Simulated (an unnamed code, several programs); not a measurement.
Hg₂SO, ordered on the zincblende lattice (P-4m2) with 8 atoms a cell, relaxed with r2SCAN in the unnamed code (plane waves, PAW): it is tetragonal, P-4m2 (No. 115); a = 4.112 Å, c = 10.015 Å in the conventional setting, 21.17 Å³ an atom. Around O lie 4 Hg at 2.26–2.30 Å; around Hg lie 4 O at 2.26 Å; around Hg lie 2 O at 2.30 Å and 2 S at 2.55 Å; around S lie 4 Hg at 2.55 Å; around Hg lie 4 S at 2.55 Å. The cell was then scaled with its shape and fractional coordinates held, which makes it stiffer than a relaxed compression. Spin-unpolarised throughout. Whether this structure exists isn't addressed.

```csv
V (Å³/atom),E (meV/atom)
19.900,20.65
21.170,0.00
21.805,4.33
22.440,16.37
```

**Question.** Pass a cubic E = c₀ + c₁u + c₂u² + c₃u³, with u = V − 21.329 Å³, through these points.

**Answer.** c₀ = 0.28, c₁ = +3.510, c₂ = 10.997, c₃ = -1.0057 (meV and Å³).

**Question.** Where is the minimum, and what bulk modulus follows?

**Answer.** dE/du = 0 at u = -0.156, so V₀ = 21.17 Å³. B = V₀ d²E/dV² = 21.17 × (2c₂ + 6c₃u) = 21.17 × 22.936 = 486 meV/Å³, and 1 meV/Å³ is 0.16022 GPa: 78 GPa. A third-order Birch-Murnaghan fit to all five points gives 21.17 Å³ and 77 GPa.

**Question.** Predict the energy and the pressure at the withheld volume, 20.535 Å³.

**Answer.** With u = -0.794: E ≈ 4.93 meV and P = −dE/dV ≈ +2.54 GPa. The run gives 4.85 meV and, from its stress, +2.52 GPa.

Cost: 5 of the runs behind this (r2SCAN single point; inputs of 8 atoms) took 15 to 17 s of wall time each (median 16 s), on 2 threads of Arm Neoverse V1. Launch command: `dft run input.yaml --threads 2 --pin off --max-ram 3686MiB --backend cpu --events-out ev --progress --plain --runs-dir out`. The hosts were shared with other jobs. The unnamed code was a development build.
